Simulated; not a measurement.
# FeP: settings compared

input.yaml:

```yaml
crystal:
  lattice:
    - [5.02101212, 2.51050606, 2.51050606]
    - [2.51050606, 5.02101212, 2.51050606]
    - [2.51050606, 2.51050606, 5.02101212]
  atoms:
    - { symbol: Fe, position: [0.0, 0.0, 0.0], spin: 2.6 }
    - { symbol: Fe, position: [0.5, 0.5, 0.5], spin: 2.6 }
    - { symbol: P, position: [0.25, 0.25, 0.25] }
    - { symbol: P, position: [0.75, 0.75, 0.75] }
kpoints:
  mp_grid: { grid: [6, 6, 6], shift: [0, 0, 0] }
magnetization:
  spin_polarized: true
scf:
  occupations: { method: fermi_dirac }
hamiltonian:
  pseudopotentials: { kind: paw }
  xc: pbe
basis:
  ecutwfc: 420
output:
  forces: true
  stress: true
  eigenvalues: true
  write_density: true
  write_potential: true
  elf: true
  volumetric_format: npy
```

Launch command:

```bash
dft run input.yaml --threads 1 --pin off --max-ram 2560MiB --backend cpu --events-out ev --progress --plain --runs-dir out
```

Origin of the cell: a known structure type with other elements, at an estimated volume, so it need not be a known compound.

The smearing width isn't typed, so it takes its default of 0.1 eV.

Output of this run (shortened):

```
SCF iter   1: F=—  HF=-10471.303173 eV  Δρ=6.45e-2  dr2=9.12e-1  dr2_m=1.26e0  M=6.257 μB ∫|m|=6.322 μB
SCF iter   2: F=—  HF=-10471.005003 eV  Δρ=3.01e-2  dr2=8.28e-2  dr2_m=4.69e-1  M=6.009 μB ∫|m|=6.131 μB
SCF iter   3: F=—  HF=-10471.541899 eV  Δρ=5.16e-3  dr2=3.07e-2  dr2_m=5.37e-3  M=5.689 μB ∫|m|=5.898 μB  defer=3
SCF iter   4: F=—  HF=-10471.675317 eV  Δρ=8.55e-3  dr2=8.20e-2  dr2_m=1.02e-2  M=5.526 μB ∫|m|=5.769 μB  defer=3  recentre
SCF iter   5: F=—  HF=-10471.763647 eV  Δρ=2.47e-3  dr2=6.89e-3  dr2_m=5.88e-5  M=5.338 μB ∫|m|=5.605 μB  defer=5
[… 3 lines left out …]
SCF iter   9: F=—  HF=-10471.769298 eV  Δρ=2.16e-4  dr2=1.74e-5  dr2_m=7.02e-6  M=5.385 μB ∫|m|=5.648 μB  defer=5
SCF iter  10: F=—  HF=-10471.769294 eV  Δρ=4.02e-5  dr2=1.99e-6  dr2_m=5.61e-8  M=5.384 μB ∫|m|=5.647 μB  defer=5
SCF iter  11: F=—  HF=-10471.769294 eV  Δρ=1.42e-5  dr2=1.52e-7  dr2_m=3.60e-8  M=5.384 μB ∫|m|=5.647 μB  defer=5
SCF iter  12: F=—  HF=-10471.769294 eV  Δρ=5.20e-6  dr2=2.16e-8  dr2_m=3.79e-9  M=5.384 μB ∫|m|=5.647 μB  defer=5
SCF iter  13: F=-10471.769294 eV  HF=-10471.769294 eV  Δρ=1.25e-6  dr2=1.55e-9  dr2_m=1.35e-10  M=5.384 μB ∫|m|=5.647 μB
SCF 1 converged in 13 iterations: F = -10471.769294 eV  dr2 = 1.55e-9
SCF converged after 13 iterations
Magnetization: 5.3842 μB (23.6921 up, 18.3079 down)
Absolute magnetization: 5.6486 μB (∫|ρ↑−ρ↓|, with the PAW one-centre terms)
Spin contamination: 0.1820 ħ² per cell (⟨S²⟩ above its minimum at these occupations)
Per-site moments (μB) at R_I (Å): [(2.634639, 1.035584), (2.634639, 1.035584), (-0.026545, 1.035584), (-0.026545, 1.035584)]
Free energy (F): -10471.769294 eV
Harris-Foulkes:  -10471.769294 eV  (|F-HF|=1.39e-9)
Internal energy: -10471.572284 eV  (E = F + TS)
E sigma→0 (E₀):  -10471.670789 eV
Entropy (-TS):   -0.197010 eV (-49.253 meV/atom)
Fermi energy:    11.165905 eV
--- Per-component energies (eV) ---
  E_band       = -625.787801
  E_kinetic    = 827.056362
  E_local      = -5848.825639  (includes V_loc(G=0)·N_el)
  E_nonlocal   = 513.810907
  E_hartree    = 2459.418876
  E_xc         = -352.649751
  E_vxc        = -417.051797  (∫ρ·V_xc dr)
  E_paw        = -3875.530841  (= ΣΔE_a)
  E_vpaw       = -619.620761  (= ΣTr[D̂ρ^β])
  E_aug_tail   = 0.001630  (compensation charges beyond the density's cutoff)
  E_ewald      = -4194.853826
  E_smearing   = -0.197010  (= −TS)
  Σ components = -10471.769294   (vs F -10471.769294, Δ=0.00e0)
--- Forces (eV/Å), atoms counted from 1 ---
  atom   1  Fe     0.000000     0.000000     0.000000
  atom   2  Fe    -0.000000    -0.000000     0.000000
  atom   3  P      0.000000     0.000000     0.000000
  atom   4  P      0.000000     0.000000     0.000000
  max |Σ_I F_I| component: 0.0 eV/Å
--- Stress (GPa, compression-positive) ---
      -14.457596      -0.008833      -0.008833
       -0.008833     -14.457596      -0.008833
       -0.008833      -0.008833     -14.457596
  P = ⅓ Tr σ = -14.4576 GPa (-144.576 kbar)
```

The same input was run again with these changes:

1. `scf.n_extra_bands` default → 2; `kpoints.mp_grid.grid` [6, 6, 6] → [5, 5, 5]
2. `crystal.symmetry` default → { detect: false }; `scf.eigensolver.kind` default → davidson; `basis.precision` default → f64
3. `hamiltonian.hubbard` default → { sites: [{ species: Fe, l: d, u_eff: 8.0 }], double_counting: amf }
4. `scf.mixing` default → { algorithm: anderson, beta: 1.5, ndim: 1, preconditioner: none }; `scf.max_iter` default → 60

```tsv
run	end	SCF iterations	P (GPa)	max force component (eV/Å)	moment (μB)	ΔE(σ→0) (meV/atom)
base	converged	13	-14.46	0.000	5.38	0
1	input refused	0	–	–	–	–
2	converged	25	-14.46	0.000	5.38	0.00
3	cut by time	63	–	–	–	–
4	input refused	0	–	–	–	–
```

Energies are compared only where functional, datasets, charge and starting cell are the same.

Caveats of the base run: one start, so the magnetic state may not be the lowest; the k mesh is coarse if the cell is a metal.

The base run ran for 6.1 s on 1 thread of Intel(R) Xeon(R) 6975P-C (Granite Rapids), with other jobs on the host, peak memory 0.47 GiB, from the program's own first density.
